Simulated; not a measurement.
Energy ranking of GaBiTe₂Se structures

Level of theory: DFT PBE, scalar-relativistic, plane waves, PAW. Settings: cutoff 420 eV, Γ-centred meshes spaced at most about 0.3 Å⁻¹, and about 0.25 Å⁻¹ or finer for metals (2π included), Gaussian smearing. No spin polarisation.

Formation energies are uncorrected and refer to the elements' standard structures at the same level.

Temperature and zero-point effects are left out. Only the structures computed here compete, so a lower one can exist. Weakly bound directions are ill-defined at this level, which has no dispersion term (P3m1, P4/mmm), and this can change margins and order among such cells. Spin–orbit coupling, which can matter for Bi and Te, is left out. The reference forms of Se and Te are held partly by dispersion forces, which this level lacks.

Invented guesses were relaxed alike, and ends that match in structure were merged. ΔE counts from the first row. Coordination counts Se or Te atoms around Bi and Ga (for each partner element, those within 1.25 times its shortest distance or 1.15 times the sum of covalent radii, where it is the nearest in units of that sum or under 1.3; a plus sign parts groups by distance over the sum of covalent radii; the shortest distance is added where it exceeds 1.18 times the sum of covalent radii). The ends were matched against large subsets of the Crystallography Open Database and the Materials Project, so a missing match doesn't prove that a structure is unreported.

| # | reached from | type and space group | atoms | Å³/atom | coordination | ΔE (meV/atom) | gap on mesh (eV) | in databases |
| --- | --- | --- | --- | --- | --- | --- | --- | --- |
| 1 | CeZnCuP2 type (P3m1) | P3m1 (No. 156) | 5 | 30.3 | Ga 3+3, Bi 6 | 0 | 0.00 | no match |
| 2 | random cell | P-6m2 (No. 187) | 5 | 31.0 | Ga 8 from 3.1 Å, Bi 5 | 149 | 0.00 | no match |
| 3 | random cell | P4/mmm (No. 123) | 5 | 32.2 | Ga 8 from 3.2 Å, Bi 4 | 199 | 0.00 | no match |
| 4 | random cell | I-4m2 (No. 119) | 5 | 41.0 | Ga 2, Bi 4 | 386 | 0.00 | no match |

The lowest: Space group P3m1 (No. 156), trigonal, a = 4.076 Å, c = 10.536 Å. Ga has 3 Se at 2.66 Å and 3 Te at 3.25 Å; Bi is surrounded by 6 Te at 3.05–3.20 Å; around Te on its first site lie 3 Bi at 3.05 Å; around Te on its second site lie 3 Bi at 3.20 Å, 3 Ga at 3.25 Å and 1 Se at 3.49 Å; Se is surrounded by 3 Ga at 2.66 Å and 1 Te at 3.49 Å. Its energy over the elements is −0.10 eV/atom. Whether it is stable depends on the other phases of the system, which aren't compared here. An observed structure of this formula, if there is one, may be missing.

Space group P3m1 (No. 156). a = 4.076 Å, b = 4.076 Å, c = 10.536 Å, α = 90.00°, β = 90.00°, γ = 120.00°
| atom | site | symmetry | x | y | z |
| --- | --- | --- | --- | --- | --- |
| Ga | 1a | 3m. | 0.0000 | 0.0000 | 0.5768 |
| Bi | 1c | 3m. | 0.6667 | 0.3333 | 0.9951 |
| Te | 1a | 3m. | 0.0000 | 0.0000 | 0.1798 |
| Te | 1b | 3m. | 0.3333 | 0.6667 | 0.7896 |
| Se | 1b | 3m. | 0.3333 | 0.6667 | 0.4588 |

The second: Space group P-6m2 (No. 187), hexagonal, a = 5.334 Å, c = 6.300 Å. Ga is surrounded by 3 Se at 3.08 Å and 5 Te at 3.08–3.15 Å; Bi has 5 Te at 3.08–3.15 Å; Te on its first site is surrounded by 3 Se at 3.08 Å, 3 Ga at 3.08 Å and 2 Bi at 3.15 Å; around Se lie 3 Te at 3.08 Å and 3 Ga at 3.08 Å; 1 more site not described. Counting Se or Te atoms around Bi and Ga, the first has Ga 3+3, Bi 6 and the second has Ga 8 from 3.1 Å, Bi 5. Cells relaxed within their symmetry can be saddle points.

```
Ga Bi Te Se
1.0
     5.33431    0.00000    0.00000
    -2.66716    4.61965    0.00000
     0.00000    0.00000    6.29966
Ga Bi Te Se
1 1 2 1
Direct
  0.00000 0.00000 0.50000
  0.33333 0.66667 0.00000
  0.33333 0.66667 0.50000
  0.00000 0.00000 0.00000
  0.66667 0.33333 0.50000
```

Some structure types and database cells were kept out of the candidates from the start, so a known form may be missing.
